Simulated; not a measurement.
Method: DFT PBE, scalar-relativistic, plane waves, PAW. Settings: cutoff 420 eV, Γ-centred meshes spaced at most about 0.3 Å⁻¹, and about 0.25 Å⁻¹ or finer for metals (2π included), Gaussian smearing. No spin polarisation.

These are static total energies at zero pressure.

Task: Which of these relaxed structures of Ge2TeO4 is the lowest in energy?
A.

```xyz
7
Lattice="5.6445 0.0000 0.0000 0.0000 3.0503 4.7722 0.0000 -3.0503 4.7722" Properties=species:S:1:pos:R:3 pbc="T T T"
Ge    2.8222    0.0000    8.7873
Ge    0.0000    0.0000    6.6157
Te    0.0000    0.0000    2.2146
O     4.1920    0.0000    7.5977
O     1.4525    0.0000    7.5977
O     0.0000   -1.5202    5.6497
O     0.0000    1.5202    5.6497
```

B.

```xyz
7
Lattice="-3.6336 3.6336 2.8803 3.6336 -3.6336 2.8803 3.6336 3.6336 -2.8803" Properties=species:S:1:pos:R:3 pbc="T T T"
Ge    0.0000    3.6336    1.4402
Ge    3.6336    0.0000    1.4402
Te    0.0000    0.0000    0.0000
O     2.3380    0.0000    0.0000
O     4.9292    0.0000    0.0000
O     0.0000    2.3380    0.0000
O     0.0000    4.9292    0.0000
```

C.

```xyz
7
Lattice="3.3296 0.0000 0.0000 0.0407 4.6912 0.0000 1.6229 1.7213 7.1917" Properties=species:S:1:pos:R:3 pbc="T T T"
Ge    1.6563    2.5050    2.4828
Ge    3.2211    4.0942    4.7759
Te    1.7985    1.7141    7.0828
O     1.6694    3.6995    0.8837
O     3.2277    2.4749    5.7943
O     1.6794    4.8371    5.8358
O     3.3500    1.6341    1.9114
```

D.

```xyz
7
Lattice="4.1633 0.0000 0.0000 0.0000 4.1633 0.0000 0.0000 0.0000 9.9094" Properties=species:S:1:pos:R:3 pbc="T T T"
Ge    0.0000    2.0816    4.9547
Ge    2.0816    0.0000    4.9547
Te    0.0000    0.0000    0.0000
O     3.1226    3.1226    3.9467
O     1.0407    3.1226    5.9627
O     1.0407    1.0407    3.9467
O     3.1226    1.0407    5.9627
```

E.

```xyz
14
Lattice="4.0749 0.0000 0.0000 -0.0001 8.7762 0.0000 -0.1317 -0.1861 9.8695" Properties=species:S:1:pos:R:3 pbc="T T T"
Ge   -0.0566    2.1044    4.9344
Ge   -0.0568    6.4925    4.9346
Ge    1.9808   -0.0896    4.9341
Ge    1.9807    4.2983    4.9349
Te    4.0195    0.8875    0.0318
Te    3.8885    3.2749    9.8406
O     0.9611    3.2025    5.9210
O     0.9626    7.5885    5.9220
O     3.0004    3.2029    3.9487
O     2.9991    7.5885    3.9464
O     3.0003    1.0060    5.9200
O     2.9989    5.3965    5.9227
O     0.9609    1.0060    3.9479
O     0.9623    5.3962    3.9470
```

Result: E. The next of these, D, lies 184 meV/atom higher. Forms: E P1; D P-42m; C P1; A Amm2; B I4/mmm. Counting O atoms around Ge and Te (those within 1.25 times the shortest such distance or 1.15 times the sum of covalent radii, 1.27 where that leaves under three; a plus sign parts nearer from farther groups; the shortest distance is added where it exceeds 1.18 times the sum of covalent radii; a slash parts the counts of unlike sites): E has Ge 4, Te 2+6 from 4.0 Å/2+6 from 4.1 Å; D has Ge 4, Te 4+8 from 4.2 Å; C has Ge 2+1/3, Te 3+2; A has Ge 2/4, Te 2; B has Ge 4, Te 4. E holds Te–Te pairs (shortest 2.57 Å) (bonds between like non-metal atoms; other contacts aren't counted). Origin: A, B and D, invented; C and E, each invented, then shaken at random and relaxed again.

The k mesh leaves some 4 meV/atom of noise in the energy of each metallic cell. Weakly bound directions are ill-defined at this level, which has no dispersion term (P1 at 25.2 Å³/atom, P-42m, P1 at 16.0 Å³/atom, Amm2), and this can change margins and order among such cells. Spin–orbit coupling, which can matter for Te, is left out. Cells relaxed within their symmetry can be saddle points. Some structure types and database cells were kept out of the candidates from the start, so a known form may be missing.
